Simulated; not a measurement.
This run works on a proposed trial structure, not on a known crystal.

Input and command of a plane-wave DFT calculation:

```yaml
crystal:
  lattice:
    - [-1.9788888568, 1.9788888568, 6.6911335198]
    - [1.9788888568, -1.9788888568, 6.6911335198]
    - [1.9788888568, 1.9788888568, -6.6911335198]
  atoms:
    - { symbol: Ba, position: [0.6454398036, 0.6454398036, 0.0] }
    - { symbol: Ba, position: [0.3545601964, 0.3545601964, 0.0] }
    - { symbol: Ru, position: [0.0, 0.0, 0.0], spin: 0.71 }
    - { symbol: O, position: [0.5, 0.0, 0.5], spin: 0.14 }
    - { symbol: O, position: [0.0, 0.5, 0.5], spin: 0.14 }
    - { symbol: O, position: [0.1541270782, 0.1541270782, 0.0] }
    - { symbol: O, position: [0.8458729218, 0.8458729218, 0.0] }
basis:
  ecutwfc: 420
kpoints:
  mp_grid: { grid: [12, 12, 12] }
hamiltonian:
  xc: pbe
scf:
  occupations: { method: gaussian, width: 0.1 }
output:
  forces: true
  stress: true
  eigenvalues: true
  populations: true
magnetization:
  spin_polarized: true
relax:
  adjacent_minimum: "off"
  f_tol: 0.01
  max_steps: 30
  cell: { stress_tol: 0.1, fix: [volume] }
```

```bash
dft run input.yaml --threads 1 --pin off --max-ram 2560MiB --backend cpu --events-out ev --progress --plain --runs-dir out
```

Processor: Intel(R) Xeon(R) 6975P-C (Granite Rapids), 1 thread, on a host shared with other jobs.

**Question.** How long does it run, and how much memory does it take?

**Answer.** About 5.6 min, peak memory 1.1 GiB. It solves 38 bands at 163 k points (after reduction by symmetry) with about 2051 plane waves, in 70 SCF iterations over 6 ionic steps.
